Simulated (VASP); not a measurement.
# CaF2 in VASP: one cell, several levels of theory

What does VASP give for CaF2 (fluorite), under +1.0 % equal strain in all directions, the cell held fixed? Runs: PBE, r2SCAN. The results are then set beside those of the unnamed code for the same cell.

The runs shown are made with VASP 6.6.1. PAW datasets, plane waves. Computed at 0 K without zero-point motion; spin polarisation is off.

### 1 The cell

The cell comes from an earlier relaxation with r2SCAN in another program.

The symmetry is Fm-3m (No. 225, cubic); a = 5.494 Å in the conventional setting, 13.82 Å³ an atom. Ca has 8 F at 2.38 Å; F has 4 Ca at 2.38 Å.

As a file:

```cif
data_structure
_symmetry_space_group_name_H-M 'Fm-3m'
_symmetry_Int_Tables_number 225
_cell_length_a 5.4936
_cell_length_b 5.4936
_cell_length_c 5.4936
_cell_angle_alpha 90.000
_cell_angle_beta 90.000
_cell_angle_gamma 90.000
_cell_volume 165.79
loop_
_atom_site_label
_atom_site_type_symbol
_atom_site_symmetry_multiplicity
_atom_site_Wyckoff_symbol
_atom_site_fract_x
_atom_site_fract_y
_atom_site_fract_z
_atom_site_occupancy
Ca1 Ca 4 a 0.00000 0.00000 0.00000 1
F1 F 8 c 0.25000 0.75000 0.75000 1
```

### 2 PBE

Contents of INCAR:

```
ENCUT = 520.000000
SIGMA = 0.020000
EDIFF = 1.00e-07
GGA = PE
PREC = Accurate
IBRION = -1
ISIF = 2
ISMEAR = -1
NBANDS = 19
NELM = 120
NSW = 0
LASPH = .TRUE.
LCHARG = .TRUE.
LELF = .TRUE.
LWAVE = .FALSE.
LREAL = .FALSE.
```

Contents of KPOINTS:

```
KPOINTS created by Atomic Simulation Environment
0
Gamma
8 8 8
0 0 0
```

Contents of KPOINTS_OPT:

```
special points
7
Reciprocal
0.0000000000 0.0000000000 0.0000000000 1
0.5000000000 0.0000000000 0.5000000000 1
0.6250000000 0.2500000000 0.6250000000 1
0.3750000000 0.3750000000 0.7500000000 1
0.5000000000 0.5000000000 0.5000000000 1
0.5000000000 0.2500000000 0.7500000000 1
0.0000000000 0.5000000000 0.5000000000 1
```

Contents of POSCAR:

```
Ca F
 1.0000000000000000
     0.0000000000000000    2.7467889036000002    2.7467889036000002
     2.7467889036000002    0.0000000000000000    2.7467889036000002
     2.7467889036000002    2.7467889036000002    0.0000000000000000
 Ca  F
   1   2
Cartesian
  0.0000000000000000  0.0000000000000000  0.0000000000000000
  1.3733944517999999  1.3733944517999999  1.3733944517999999
  4.1201833554000000  4.1201833554000000  4.1201833554000000
```

Potentials: the recommended PBE PAW datasets, 24 valence electrons in the neutral cell.

Started as:

```bash
$ mpirun -np 1 vasp_std
```

Standard output, without the iteration lines:

```text
POSCAR found type information on POSCAR CaF
 POSCAR found :  2 types and       3 ions
 LDA part: xc-table for (Slater+PW92), standard interpolation
 POSCAR, INCAR and KPOINTS ok, starting setup
 FFT: planning ... GRIDC
 FFT: planning ... GRID_SOFT
 FFT: planning ... GRID
 WAVECAR not read
 entering main loop
 Start KPOINTS_OPT (optional k-point list driver)
k-point batch [1-7\7]
```

OSZICAR:

```text
N       E                     dE             d eps       ncg     rms          rms(c)
DAV:   1     0.210328542457E+03    0.21033E+03   -0.13612E+04  1102   0.128E+03
DAV:   2    -0.795897620196E+01   -0.21829E+03   -0.21241E+03  1350   0.342E+02
DAV:   3    -0.183190396099E+02   -0.10360E+02   -0.10319E+02  1250   0.792E+01
DAV:   4    -0.186430105303E+02   -0.32397E+00   -0.32336E+00  1676   0.114E+01
DAV:   5    -0.186457471011E+02   -0.27366E-02   -0.27364E-02  1271   0.117E+00    0.802E+00
DAV:   6    -0.173157336689E+02    0.13300E+01   -0.55775E+00  1186   0.160E+01    0.302E+00
DAV:   7    -0.173150720008E+02    0.66167E-03   -0.11492E-01  1273   0.338E+00    0.173E+00
DAV:   8    -0.173348895501E+02   -0.19818E-01   -0.41085E-02  1208   0.217E+00    0.226E-01
DAV:   9    -0.173371683060E+02   -0.22788E-02   -0.73938E-03  1310   0.633E-01    0.130E-01
DAV:  10    -0.173380665115E+02   -0.89821E-03   -0.19382E-03  1178   0.347E-01    0.261E-02
DAV:  11    -0.173380747293E+02   -0.82178E-05   -0.15681E-04  1284   0.101E-01    0.144E-02
DAV:  12    -0.173380750791E+02   -0.34983E-06   -0.19066E-05  1362   0.439E-02    0.260E-03
DAV:  13    -0.173380752673E+02   -0.18816E-06   -0.40118E-06  1229   0.171E-02    0.481E-03
DAV:  14    -0.173380752519E+02    0.15397E-07   -0.15600E-06  1189   0.892E-03    0.428E-04
DAV:  15    -0.173380752709E+02   -0.19043E-07   -0.11041E-08   843   0.120E-03
   1 F= -.17338075E+02 E0= -.17338075E+02  d E =-.199640E-11
       N       E                     dE             ncg
DAV:   1     0.618621667800E+03   -0.58113E+04      266
DAV:   2    -0.922212524012E+03   -0.15408E+04      330
DAV:   3    -0.994329864917E+03   -0.72117E+02      298
DAV:   4    -0.997394094324E+03   -0.30642E+01      410
DAV:   5    -0.997420590879E+03   -0.26497E-01      304
DAV:   6    -0.997421174491E+03   -0.58361E-03      394
DAV:   7    -0.997421179556E+03   -0.50649E-05      298
DAV:   8    -0.997421179691E+03   -0.13544E-06      296
DAV:   9    -0.997421179694E+03   -0.23181E-08      181
```

The lines after F= are the extra pass for the points of KPOINTS_OPT, at fixed density; their E is not a total energy.

OUTCAR, selected sections:

```text
k-points           NKPTS =     29   k-points in BZ     NKDIM =     29   number of bands    NBANDS=     19

   NELECT =      24.0000    total number of electrons

   dimension x,y,z NGX =    30 NGY =   30 NGZ =   30
   dimension x,y,z NGXF=    60 NGYF=   60 NGZF=   60

  energy-cutoff  :      520.00
  volume of cell :       41.45
      direct lattice vectors                 reciprocal lattice vectors
     0.000000000  2.746788904  2.746788904    -0.182030734  0.182030734  0.182030734
     2.746788904  0.000000000  2.746788904     0.182030734 -0.182030734  0.182030734
     2.746788904  2.746788904  0.000000000     0.182030734  0.182030734 -0.182030734

 k-points in reciprocal lattice and weights: KPOINTS created by Atomic Simulation Env
   0.00000000  0.00000000  0.00000000       0.002
   0.12500000  0.00000000  0.00000000       0.016
   0.25000000  0.00000000  0.00000000       0.016
   0.37500000  0.00000000  0.00000000       0.016
   0.50000000  0.00000000  0.00000000       0.008
   0.12500000  0.12500000  0.00000000       0.012
   0.25000000  0.12500000  0.00000000       0.047
   0.37500000  0.12500000  0.00000000       0.047
[... 21 more k-points ...]

 E-fermi :  -0.6131

 k-point     1 :       0.0000    0.0000    0.0000
  band No.  band energies     occupation
      1     -37.1694      2.00000
      2     -20.9527      2.00000
      3     -20.2062      2.00000
      4     -18.1085      2.00000
      5     -18.1085      2.00000
      6     -18.1085      2.00000
      7      -3.1152      2.00000
      8      -3.1152      2.00000
      9      -3.1152      2.00000
     10      -1.3124      2.00000
     11      -1.3124      2.00000
     12      -1.3124      2.00000
     13       6.1161      0.00000
     14       8.0373      0.00000
     15       8.0373      0.00000
     16      10.0307      0.00000
     17      10.0307      0.00000
     18      10.0307      0.00000
     19      15.7420      0.00000

 k-point     2 :       0.1250    0.0000    0.0000
  band No.  band energies     occupation
      1     -37.1650      2.00000
      2     -20.9901      2.00000
      3     -20.2444      2.00000
      4     -18.1141      2.00000
      5     -18.1141      2.00000
      6     -18.0419      2.00000
      7      -3.0470      2.00000
      8      -3.0470      2.00000
      9      -2.9930      2.00000
     10      -1.4896      2.00000
     11      -1.3821      2.00000
     12      -1.3821      2.00000
     13       6.5130      0.00000
     14       8.0683      0.00000
     15       8.0683      0.00000
     16       9.8849      0.00000
     17       9.9926      0.00000
     18       9.9926      0.00000
     19      15.0231      0.00000

 k-point     3 :       0.2500    0.0000    0.0000
  band No.  band energies     occupation
      1     -37.1543      2.00000
      2     -21.0543      2.00000
      3     -20.3662      2.00000
      4     -18.1278      2.00000
      5     -18.1278      2.00000
      6     -17.8746      2.00000
      7      -2.8675      2.00000
      8      -2.8675      2.00000
      9      -2.7032      2.00000
     10      -1.8615      2.00000
     11      -1.5602      2.00000
     12      -1.5602      2.00000
     13       7.4155      0.00000
     14       8.1424      0.00000
     15       8.1424      0.00000
     16       9.6528      0.00000
     17       9.9008      0.00000
     18       9.9008      0.00000
     19      13.7390      0.00000

 k-point     4 :       0.3750    0.0000    0.0000
  band No.  band energies     occupation
      1     -37.1436      2.00000
      2     -21.0771      2.00000
      3     -20.5301      2.00000
      4     -18.1414      2.00000
      5     -18.1414      2.00000
      6     -17.7023      2.00000
      7      -2.6489      2.00000
      8      -2.6489      2.00000
      9      -2.4252      2.00000
     10      -2.1734      2.00000
     11      -1.7702      2.00000
     12      -1.7702      2.00000
     13       8.2149      0.00000
     14       8.2149      0.00000
     15       8.2277      0.00000
     16       9.6157      0.00000
     17       9.8091      0.00000
     18       9.8091      0.00000
     19      12.7511      0.00000

[... the tables of k-points 5 to 29 left out ...]

  Total        0.2544683      0.2544683      0.2544683      0.0000000      0.0000000      0.0000000
  in kB        9.8364512      9.8364512      9.8364512      0.0000000      0.0000000      0.0000000
  external PRESSURE =       9.8364512 kB  Pullay stress =       0.0000000 kB

 POSITION                                       TOTAL-FORCE (eV/Angst)
 -----------------------------------------------------------------------------------
      0.00000      0.00000      0.00000        -0.000000     -0.000000     -0.000000
      1.37339      1.37339      1.37339        -0.000000     -0.000000      0.000000
      4.12018      4.12018      4.12018         0.000000      0.000000      0.000000
 -----------------------------------------------------------------------------------
    total drift:                                0.000000     -0.000000      0.000000

  FREE ENERGIE OF THE ION-ELECTRON SYSTEM (eV)
  ---------------------------------------------------
  free  energy   TOTEN  =       -17.3380752709 eV

  energy  without entropy=      -17.3380752709  energy(sigma->0) =      -17.33807527
```

Hardware: 1 MPI rank of Intel Xeon Platinum 8488C, shared host.

The levels at the points of KPOINTS_OPT are read from vasprun.xml.

Band energies at the special points (eV, zero at the top of v, the last band that the electrons fill by count):

```csv
point,v−1,v,c,c+1
Γ,-0.25,-0.25,7.18,9.10
X,-0.35,0.00,8.07,9.42
U,-0.44,-0.09,8.32,9.60
K,-0.44,-0.09,8.32,9.60
L,-0.82,-0.82,9.30,9.30
W,-0.27,-0.09,8.38,9.66
```

The PBE gap is 7.18 eV and indirect (X to Γ), with 7.43 eV as the least direct one. The pressure is 0.98 GPa; the forces vanish within 0.01 eV/Å.

Axes a, b and c in the maps are those of this run's conventional cell (a, b, c = 5.494, 5.494, 5.494 Å).

Density in a lattice plane of the grid's cell (edges 5.49 and 5.49 Å, at 0.250 of the third edge), which holds F.

Ten even steps from '0' (0.04 e/Å³) to '9' (13.98 e/Å³):
```
000000000000000000000000
000000000000000000000000
000001210000000001210000
000025652000000025652000
000137973100000137973100
000025652000000025652000
000001210000000001210000
000000000000000000000000
000000000000000000000000
000000000000000000000000
000000000000000000000000
000000000000000000000000
000001210000000001210000
000025652000000025652000
000137973100000137973100
000025652000000025652000
000001210000000001210000
000000000000000000000000
000000000000000000000000
000000000000000000000000
```
Columns run along the first of these edges and rows up along the second, over one cell in 24 and 20 even steps from the bottom left corner. Atoms in the plane (fractional): F at (0.25, 0.25), F at (0.75, 0.75), F at (0.25, 0.75), F at (0.75, 0.25).

ELF in the same plane.

Ten even steps from '0' (0.01) to '9' (0.81):
```
000012221000000012221000
001468886410001468886410
004799999740004799999740
016999899961016999899961
016997579961016997579961
016999899961016999899961
004799999740004799999740
001468886410001468886410
000012221000000012221000
000000000000000000000000
000012221000000012221000
001468886410001468886410
004799999740004799999740
016999899961016999899961
016997579961016997579961
016999899961016999899961
004799999740004799999740
001468886410001468886410
000012221000000012221000
000000000000000000000000
```
Columns run along the first of these edges and rows up along the second, over one cell in 24 and 20 even steps from the bottom left corner. Atoms in the plane (fractional): F at (0.25, 0.25), F at (0.75, 0.75), F at (0.25, 0.75), F at (0.75, 0.25).

Both are smooth fields of the valence electrons: close to the nuclei they are not physical.

Maxima of ELF outside the ion cores: 0.83 in the shell around F, 0.6 Å from F.

### 3 Single point with r2SCAN

Contents of INCAR:

```
ENCUT = 520.000000
SIGMA = 0.010000
EDIFF = 1.00e-07
ALGO = Normal
METAGGA = R2SCAN
PREC = Accurate
IBRION = -1
ISIF = 2
ISMEAR = 0
NBANDS = 19
NELM = 120
NSW = 0
LASPH = .TRUE.
LCHARG = .FALSE.
LWAVE = .FALSE.
LREAL = .FALSE.
```

KPOINTS is that of step 2.

KPOINTS_OPT is that of step 2.

POSCAR is that of step 2.

Started as:

```bash
$ mpirun -np 1 vasp_std
```

Printed to the terminal (iteration lines stand in OSZICAR):

```text
POSCAR found type information on POSCAR CaF
 POSCAR found :  2 types and       3 ions
 -----------------------------------------------------------------------------
|                                                                             |
|                                                                             |
|     You enforced a specific xc type in the INCAR file but a different       |
|     I HOPE YOU KNOW WHAT YOU ARE DOING!                                     |
|                                                                             |
 -----------------------------------------------------------------------------

 LDA part: xc-table for (None), standard interpolation
 POSCAR, INCAR and KPOINTS ok, starting setup
 FFT: planning ... GRIDC
 FFT: planning ... GRID_SOFT
 FFT: planning ... GRID
 WAVECAR not read
 entering main loop
 Start KPOINTS_OPT (optional k-point list driver)
k-point batch [1-7\7]
```

OSZICAR:

```text
N       E                     dE             d eps       ncg     rms          rms(c)
DAV:   1     0.203129897064E+03    0.20313E+03   -0.13835E+04  1102   0.131E+03
DAV:   2    -0.224433435845E+02   -0.22557E+03   -0.21956E+03  1331   0.353E+02
DAV:   3    -0.333848982672E+02   -0.10942E+02   -0.10882E+02  1285   0.824E+01
DAV:   4    -0.337534251112E+02   -0.36853E+00   -0.36737E+00  1736   0.122E+01
DAV:   5    -0.337559515087E+02   -0.25264E-02   -0.25263E-02  1250   0.109E+00    0.704E+00
DAV:   6    -0.259110141911E+02    0.78449E+01   -0.26786E+00  1311   0.148E+01    0.302E+00
DAV:   7    -0.259426040758E+02   -0.31590E-01   -0.98139E-01  1326   0.696E+00    0.204E+00
DAV:   8    -0.259900230090E+02   -0.47419E-01   -0.57142E-01  1156   0.605E+00    0.149E+00
DAV:   9    -0.259453810713E+02    0.44642E-01   -0.22442E-01  1201   0.352E+00    0.102E-01
DAV:  10    -0.259456114367E+02   -0.23037E-03   -0.58821E-03  1249   0.765E-01    0.135E-01
DAV:  11    -0.259455357331E+02    0.75704E-04   -0.23737E-03  1177   0.370E-01    0.436E-02
DAV:  12    -0.259455006230E+02    0.35110E-04   -0.19212E-04  1268   0.112E-01    0.880E-03
DAV:  13    -0.259454988266E+02    0.17964E-05   -0.57574E-06  1242   0.221E-02    0.494E-03
DAV:  14    -0.259454982802E+02    0.54643E-06   -0.93906E-07  1327   0.731E-03    0.138E-03
DAV:  15    -0.259454981615E+02    0.11870E-06   -0.44895E-07  1183   0.482E-03    0.849E-04
DAV:  16    -0.259454981429E+02    0.18534E-07   -0.73496E-09   638   0.748E-04
   1 F= -.25945498E+02 E0= -.25945498E+02  d E =-.653673E-51
       N       E                     dE             ncg
DAV:   1     0.523936039369E+03   -0.59060E+04      266
DAV:   2    -0.108095339038E+04   -0.16049E+04      330
DAV:   3    -0.115360629950E+04   -0.72653E+02      298
DAV:   4    -0.115663851355E+04   -0.30322E+01      402
DAV:   5    -0.115666621324E+04   -0.27700E-01      304
DAV:   6    -0.115666685439E+04   -0.64114E-03      396
DAV:   7    -0.115666685988E+04   -0.54938E-05      309
DAV:   8    -0.115666686004E+04   -0.15752E-06      301
DAV:   9    -0.115666686004E+04   -0.24388E-08      181
```

OUTCAR, selected sections:

```text
k-points           NKPTS =     29   k-points in BZ     NKDIM =     29   number of bands    NBANDS=     19

   NELECT =      24.0000    total number of electrons

   dimension x,y,z NGX =    30 NGY =   30 NGZ =   30
   dimension x,y,z NGXF=    60 NGYF=   60 NGZF=   60

  energy-cutoff  :      520.00
  volume of cell :       41.45
      direct lattice vectors                 reciprocal lattice vectors
     0.000000000  2.746788904  2.746788904    -0.182030734  0.182030734  0.182030734
     2.746788904  0.000000000  2.746788904     0.182030734 -0.182030734  0.182030734
     2.746788904  2.746788904  0.000000000     0.182030734  0.182030734 -0.182030734

 k-points in reciprocal lattice and weights: KPOINTS created by Atomic Simulation Env
   0.00000000  0.00000000  0.00000000       0.002
   0.12500000  0.00000000  0.00000000       0.016
   0.25000000  0.00000000  0.00000000       0.016
   0.37500000  0.00000000  0.00000000       0.016
   0.50000000  0.00000000  0.00000000       0.008
   0.12500000  0.12500000  0.00000000       0.012
   0.25000000  0.12500000  0.00000000       0.047
   0.37500000  0.12500000  0.00000000       0.047
[... 21 more k-points ...]

 E-fermi :  -1.5259

 k-point     1 :       0.0000    0.0000    0.0000
  band No.  band energies     occupation
      1     -38.9672      2.00000
      2     -22.6531      2.00000
      3     -21.9280      2.00000
      4     -19.0298      2.00000
      5     -19.0298      2.00000
      6     -19.0297      2.00000
      7      -3.6742      2.00000
      8      -3.6742      2.00000
      9      -3.6742      2.00000
     10      -1.8847      2.00000
     11      -1.8847      2.00000
     12      -1.8847      2.00000
     13       6.2138      0.00000
     14       8.3034      0.00000
     15       8.3034      0.00000
     16      10.3878      0.00000
     17      10.3878      0.00000
     18      10.3878      0.00000
     19      16.0463      0.00000

 k-point     2 :       0.1250    0.0000    0.0000
  band No.  band energies     occupation
      1     -38.9628      2.00000
      2     -22.6784      2.00000
      3     -21.9643      2.00000
      4     -19.0355      2.00000
      5     -19.0354      2.00000
      6     -18.9771      2.00000
      7      -3.6064      2.00000
      8      -3.6064      2.00000
      9      -3.5538      2.00000
     10      -2.0554      2.00000
     11      -1.9532      2.00000
     12      -1.9532      2.00000
     13       6.6057      0.00000
     14       8.3300      0.00000
     15       8.3300      0.00000
     16      10.2399      0.00000
     17      10.3489      0.00000
     18      10.3490      0.00000
     19      15.3086      0.00000

 k-point     3 :       0.2500    0.0000    0.0000
  band No.  band energies     occupation
      1     -38.9520      2.00000
      2     -22.7175      2.00000
      3     -22.0780      2.00000
      4     -19.0491      2.00000
      5     -19.0491      2.00000
      6     -18.8426      2.00000
      7      -3.4274      2.00000
      8      -3.4274      2.00000
      9      -3.2685      2.00000
     10      -2.4172      2.00000
     11      -2.1292      2.00000
     12      -2.1292      2.00000
     13       7.5031      0.00000
     14       8.3949      0.00000
     15       8.3949      0.00000
     16       9.9924      0.00000
     17      10.2556      0.00000
     18      10.2556      0.00000
     19      14.0336      0.00000

 k-point     4 :       0.3750    0.0000    0.0000
  band No.  band energies     occupation
      1     -38.9411      2.00000
      2     -22.7151      2.00000
      3     -22.2370      2.00000
      4     -19.0627      2.00000
      5     -19.0626      2.00000
      6     -18.7008      2.00000
      7      -3.2081      2.00000
      8      -3.2081      2.00000
      9      -2.9938      2.00000
     10      -2.7257      2.00000
     11      -2.3392      2.00000
     12      -2.3392      2.00000
     13       8.3827      0.00000
     14       8.4598      0.00000
     15       8.4598      0.00000
     16       9.8070      0.00000
     17      10.1624      0.00000
     18      10.1625      0.00000
     19      13.1547      0.00000

[... the tables of k-points 5 to 29 left out ...]

  Total       -0.5154479     -0.5154479     -0.5154479     -0.0000000      0.0000000      0.0000000
  in kB      -19.9245947    -19.9245947    -19.9245947     -0.0000000      0.0000000      0.0000000
  external PRESSURE =     -19.9245947 kB  Pullay stress =       0.0000000 kB

 POSITION                                       TOTAL-FORCE (eV/Angst)
 -----------------------------------------------------------------------------------
      0.00000      0.00000      0.00000        -0.000000      0.000000      0.000000
      1.37339      1.37339      1.37339         0.000000      0.000000      0.000000
      4.12018      4.12018      4.12018        -0.000000     -0.000000     -0.000000
 -----------------------------------------------------------------------------------
    total drift:                                0.000000     -0.000000      0.000000

  FREE ENERGIE OF THE ION-ELECTRON SYSTEM (eV)
  ---------------------------------------------------
  free  energy   TOTEN  =       -25.9454981429 eV

  energy  without entropy=      -25.9454981429  energy(sigma->0) =      -25.94549814
```

Hardware: 1 MPI rank of Intel Xeon Platinum 8488C, shared host.

The levels at the points of KPOINTS_OPT are read from vasprun.xml.

Near the gap, in eV above the top of the last filled band v; c is the band after it:

```
point    v−1      v      c    c+1
    Γ  -0.26  -0.26   7.84   9.93
    X  -0.34   0.00   8.70  10.33
    U  -0.43  -0.09   8.96  10.52
    K  -0.43  -0.09   8.96  10.52
    L  -0.82  -0.82  10.12  10.12
    W  -0.26  -0.09   9.03  10.48
```

r2SCAN gives an indirect gap of 7.84 eV, from X to Γ; the least direct gap is 8.10 eV. The pressure is -1.99 GPa; the forces vanish within 0.01 eV/Å.

### 4 Summary

| level | gap (eV) | pressure (GPa) | unnamed code: gap (eV) | unnamed code: pressure (GPa) |
| --- | --- | --- | --- | --- |
| PBE | 7.18 | 0.98 | 7.20 | 0.75 |
| r2SCAN | 7.84 | -1.99 | 7.85 | -2.50 |

What this shows: The gap spans 7.18 eV (PBE) to 7.84 eV (r2SCAN). At this one volume the pressure spans -2.0 GPa (r2SCAN) to 1.0 GPa (PBE): PBE wants the largest cell and r2SCAN the smallest. The two programs agree on the gap within 0.03 eV, far less than the spread between functionals. Datasets and cutoffs are each program's own.

Wall-clock times with 3 atoms in the input: PBE single point, 36 s; r2SCAN single point, 1.8 min. They ran on one MPI rank of Intel Xeon Platinum 8488C. The times give a sense of scale, and aren't a controlled comparison. The machines were shared with other jobs, which can slow a run.
